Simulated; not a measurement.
input.yaml

```yaml
crystal:
  lattice:
    - [2.4381201687, 0.0, 0.0]
    - [-1.2190600843, 2.1114740036, 0.0]
    - [0.0, 0.0, 3.9726873317]
  atoms:
    - { symbol: Co, position: [0.3333333333, 0.6666666667, 0.25], spin: 1.891 }
    - { symbol: Co, position: [0.6666666667, 0.3333333333, 0.75], spin: 1.891 }
hamiltonian:
  xc: r2scan
  pseudopotentials:
    kind: paw
    paw:
      Co: "pseudopotentials/Co.paw"
basis:
  ecutwfc: 500
  fft_grid_basis: typed
kpoints:
  mp_grid: { grid: [24, 24, 13], shift: [0, 0, 0] }
magnetization:
  spin_polarized: true
scf:
  occupations: { method: fermi_dirac, width: 0.05 }
output:
  stress: true
```

Terminal output

```
Engine: dft, x86_64-unknown-linux-gnu
Pseudopotentials: kind: paw
Pseudopotential: Co, paw, valence charge 17, recommended cutoff 500 eV (meta_gga) 
Functional definition: r2SCAN
  parameter k0 = 0.174
  parameter k1 = 0.065
  parameter a1 = 4.9479
  exchange = r2scan_x(k0 = k0, k1 = k1, a1 = a1)
  correlation = r2scan_c
Crystal: 2 atoms, lattice volume = 20.452 Å³
Basis set: ecut = 500 eV, 537 PW (Γ), exchange–correlation on 72×72×120 points (64 copies of the dense FFT grid, shifted against one another)
Bands: 23, of which v1, the nominal top of the filled ones, is band 17 counted from 1 (16 counted from 0)
Symmetry: 24 space group operations
Space group: P63/mmc (ITA 194), of the structure as read, at distance tolerance 2.7e-5 Å
Magnetic group: BNS 194.263 (UNI 1493), of the structure as read, at distance tolerance 2.7e-5 Å
k-points: 427 of 7488
Non-local potential: Co, projectors of the file, l = 0: 3, l = 1: 2, l = 2: 3, l = 3: 1
PAW form: soft (Blöchl's): semilocal exchange-correlation on the pseudo side does not see the compensation charge
PAW frozen core: Co, regenerated for the run's functional (the file was generated under x = pbe(κ = 0.804, μ = 0.2195149727645171), c = pbe(β = 0.06672455060314922))
PAW one-centre angular grid: Co, 590 points (default); XC on 160 Gauss nodes
Initial density: superposition of atomic densities (chi_scale 0.1, normalization cell)
Starting moments: Σ|m| = 3.782 μB on 2 of 2 sites
Initial wavefunctions: pseudopotential atomic-orbital guess
Functional: x = r2scan, c = r2scan; τ floored in thin density (d = 2e-4 eV/Å³)
SCF iter   1: F=—  HF=-10261.944932 eV  |F-HF|=—  |Δ(HF+E_count)|=         —  Δρ=1.14e-1 (↑2.11e-2 ↓1.14e-1)  dr2=2.18e0  dr2_τ=1.77e-2  dr2_m=4.23e-1  M=3.651 μB ∫|m|=3.847 μB  β_m=1.00  ethr=3.10e-3  ⟨swp⟩=5.4  Hψ=74686  notcnv=0
Mixer restart at iter 1: flushing history
SCF iter   2: F=—  HF=-10261.511953 eV  |F-HF|=—  |Δ(HF+E_count)|=   4.33e-1  Δρ=2.91e-2 (↑9.66e-3 ↓2.91e-2)  dr2=1.57e-1  dr2_τ=1.91e-2  dr2_m=4.23e-2  M=3.618 μB ∫|m|=4.031 μB  β_m=1.00  ethr=3.10e-3  ⟨swp⟩=2.4  Hψ=36360  notcnv=0  defer=781  κ⁻¹=1.0e0(r=1)
SCF iter   3: F=—  HF=-10262.193983 eV  |F-HF|=—  |Δ(HF+E_count)|=         —  Δρ=1.10e-2 (↑1.10e-2 ↓6.42e-3)  dr2=1.34e-2  dr2_τ=7.82e-4  dr2_m=3.22e-3  M=3.622 μB ∫|m|=4.157 μB  β_m=1.00  ethr=4.62e-4  ⟨swp⟩=2.1  Hψ=27817  notcnv=0  defer=781
Mixer restart at iter 3: flushing history
SCF iter   4: F=—  HF=-10262.533328 eV  |F-HF|=—  |Δ(HF+E_count)|=   3.39e-1  Δρ=8.18e-3 (↑6.16e-3 ↓8.18e-3)  dr2=1.29e-2  dr2_τ=4.69e-4  dr2_m=3.91e-4  M=3.585 μB ∫|m|=4.147 μB  β_m=1.00  ethr=3.95e-5  ⟨swp⟩=2.7  Hψ=37625  notcnv=0  defer=739  κ⁻¹=1.0e0(r=1)
SCF iter   5: F=—  HF=-10262.683048 eV  |F-HF|=—  |Δ(HF+E_count)|=   1.50e-1  Δρ=7.67e-3 (↑4.61e-3 ↓7.67e-3)  dr2=1.08e-2  dr2_τ=3.77e-4  dr2_m=6.69e-4  M=3.560 μB ∫|m|=4.134 μB  β_m=1.00  ethr=3.78e-5  ⟨swp⟩=2.1  Hψ=31233  notcnv=0  defer=712  κ⁻¹=2.5e-2(r=2)
SCF iter   6: F=—  HF=-10262.996181 eV  |F-HF|=—  |Δ(HF+E_count)|=   3.13e-1  Δρ=3.22e-3 (↑2.68e-3 ↓3.22e-3)  dr2=4.87e-3  dr2_τ=1.83e-5  dr2_m=1.84e-5  M=3.468 μB ∫|m|=4.072 μB  β_m=1.00  ethr=3.18e-5  ⟨swp⟩=2.5  Hψ=40420  notcnv=0  defer=701  κ⁻¹=1.5e-3(r=3)
SCF iter   7: F=—  HF=-10263.007542 eV  |F-HF|=—  |Δ(HF+E_count)|=   1.14e-2  Δρ=2.71e-3 (↑2.21e-3 ↓2.71e-3)  dr2=3.45e-3  dr2_τ=1.53e-5  dr2_m=1.48e-5  M=3.461 μB ∫|m|=4.065 μB  β_m=1.00  ethr=1.43e-5  ⟨swp⟩=1.4  Hψ=22652  notcnv=0  defer=637  κ⁻¹=1.3e-3(r=4)
SCF iter   8: F=—  HF=-10263.035653 eV  |F-HF|=—  |Δ(HF+E_count)|=   2.81e-2  Δρ=3.82e-4 (↑2.65e-4 ↓3.82e-4)  dr2=5.90e-5  dr2_τ=5.88e-7  dr2_m=2.06e-6  M=3.429 μB ∫|m|=4.031 μB  β_m=1.00  ethr=1.01e-5  ⟨swp⟩=2.0  Hψ=38647  notcnv=0  defer=638  κ⁻¹=6.8e-5(r=5)
SCF iter   9: F=—  HF=-10263.036819 eV  |F-HF|=—  |Δ(HF+E_count)|=   1.17e-3  Δρ=1.80e-4 (↑8.62e-5 ↓1.80e-4)  dr2=4.67e-6  dr2_τ=8.62e-8  dr2_m=2.11e-6  M=3.424 μB ∫|m|=4.026 μB  β_m=1.00  ethr=1.74e-7  ⟨swp⟩=2.0  Hψ=35763  notcnv=0  defer=633  κ⁻¹=2.4e-5(r=6)
SCF iter  10: F=—  HF=-10263.037183 eV  |F-HF|=—  |Δ(HF+E_count)|=   3.64e-4  Δρ=1.58e-4 (↑5.59e-5 ↓1.58e-4)  dr2=2.03e-6  dr2_τ=2.01e-8  dr2_m=1.85e-6  M=3.421 μB ∫|m|=4.023 μB  β_m=1.00  ethr=1.37e-8  ⟨swp⟩=2.5  Hψ=37392  notcnv=0  defer=633  κ⁻¹=3.7e-6(r=7)
SCF iter  11: F=—  HF=-10263.037318 eV  |F-HF|=—  |Δ(HF+E_count)|=   1.34e-4  Δρ=2.17e-5 (↑2.17e-5 ↓1.86e-5)  dr2=7.82e-8  dr2_τ=3.49e-9  dr2_m=7.63e-9  M=3.418 μB ∫|m|=4.019 μB  β_m=1.00  ethr=5.98e-9  ⟨swp⟩=2.6  Hψ=37294  notcnv=0  defer=633  κ⁻¹=1.6e-6(r=8)
SCF iter  12: F=—  HF=-10263.037321 eV  |F-HF|=—  |Δ(HF+E_count)|=   3.46e-6  Δρ=2.47e-5 (↑8.64e-6 ↓2.47e-5)  dr2=5.68e-8  dr2_τ=2.24e-9  dr2_m=2.43e-8  M=3.417 μB ∫|m|=4.018 μB  β_m=1.00  ethr=2.30e-10  ⟨swp⟩=2.5  Hψ=37304  notcnv=0  defer=633  κ⁻¹=3.5e-6(r=8)
SCF iter  13: F=—  HF=-10263.037321 eV  |F-HF|=—  |Δ(HF+E_count)|=   2.30e-7  Δρ=7.67e-6 (↑7.67e-6 ↓6.24e-6)  dr2=4.25e-9  dr2_τ=6.93e-10  dr2_m=1.94e-9  M=3.417 μB ∫|m|=4.018 μB  β_m=1.00  ethr=1.67e-10  ⟨swp⟩=2.1  Hψ=32372  notcnv=0  defer=633  κ⁻¹=3.8e-7(r=8)
SCF iter  14: F=—  HF=-10263.037321 eV  |F-HF|=—  |Δ(HF+E_count)|=   1.91e-7  Δρ=6.14e-6 (↑3.63e-6 ↓6.14e-6)  dr2=9.81e-9  dr2_τ=4.40e-11  dr2_m=3.26e-10  M=3.417 μB ∫|m|=4.018 μB  β_m=1.00  ethr=1.25e-11  ⟨swp⟩=2.2  Hψ=32007  notcnv=0  defer=633  κ⁻¹=2.6e-7(r=8)
SCF iter  15: F=-10263.037321 eV  HF=-10263.037321 eV  |F-HF|=4.66e-9  |Δ(HF+E_count)|=   1.15e-7  Δρ=2.11e-6 (↑2.11e-6 ↓1.43e-6)  dr2=3.81e-10  dr2_τ=1.28e-11  dr2_m=2.69e-10  M=3.417 μB ∫|m|=4.018 μB  ethr=1.25e-11  ⟨swp⟩=2.0  Hψ=64490  notcnv=0
SCF 1 converged in 15 iterations: F = -10263.037321 eV  dr2 = 3.81e-10
this state was not tested for a lower state beside it, because the mixer in use, unlike msr1, does not test its closes by its own steps (another_mixer; see scf.mixing.algorithm and scf.lower_state_search)
SCF converged after 15 iterations
Magnetization: 3.4173 μB (18.7086 up, 15.2914 down)
Absolute magnetization: 4.0222 μB (∫|ρ↑−ρ↓|, with the PAW one-centre terms)
Spin contamination: 0.1252 ħ² per cell (⟨S²⟩ above its minimum at these occupations)
Per-site moments (μB) at R_I (Å): [(1.8413682951283714, 1.0042522230828048), (1.8413682951283714, 1.0042522230828048)]
Free energy (F): -10263.037321 eV
Harris-Foulkes:  -10263.037321 eV  (|F-HF|=4.66e-9)
Internal energy: -10263.024549 eV  (E = F + TS)
E sigma→0 (E₀):  -10263.030935 eV
Entropy (-TS):   -0.012772 eV (-6.386 meV/atom)
Fermi energy:    20.110071 eV
--- Per-component energies (eV) ---
  E_band       = -494.507391
  E_kinetic    = 911.894940
  E_local      = -5498.399901  (includes V_loc(G=0)·N_el)
  E_nonlocal   = 912.177220
  E_hartree    = 2313.942852
  E_xc         = -316.631288
  E_vxc        = -461.943286  (∫ρ·V_xc dr)
  E_paw        = -3048.013652  (= ΣΔE_a)
  E_vpaw       = -1015.710912  (= ΣTr[D̂ρ^β])
  E_aug_tail   = 0.000067  (compensation charges beyond the density's cutoff)
  E_vtau       = 29.587466  (kinetic-family band-sum trace: ∫τ·v_τ [+ j·A + Jᵃ·Aᵃ] dr)
  E_ewald      = -5537.404374
  E_core_change = -0.590412  (= ΣΔE_core)
  E_smearing   = -0.012772  (= −TS)
  E_closure    = 0.000000  (closes the sum)
  Σ components = -10263.037321   (vs F -10263.037321, Δ=0.00e0)
--- Stress (GPa, compression-positive) ---
        9.738310      -0.000000       0.000000
       -0.000000       9.738310       0.000000
        0.000000       0.000000       8.564419
  P = ⅓ Tr σ = 9.3470 GPa (93.470 kbar)
```

Cost: the r2SCAN equation of state behind this (2 atoms in its input) took 97 s of wall time on one thread (processor not recorded). The program was a development build.
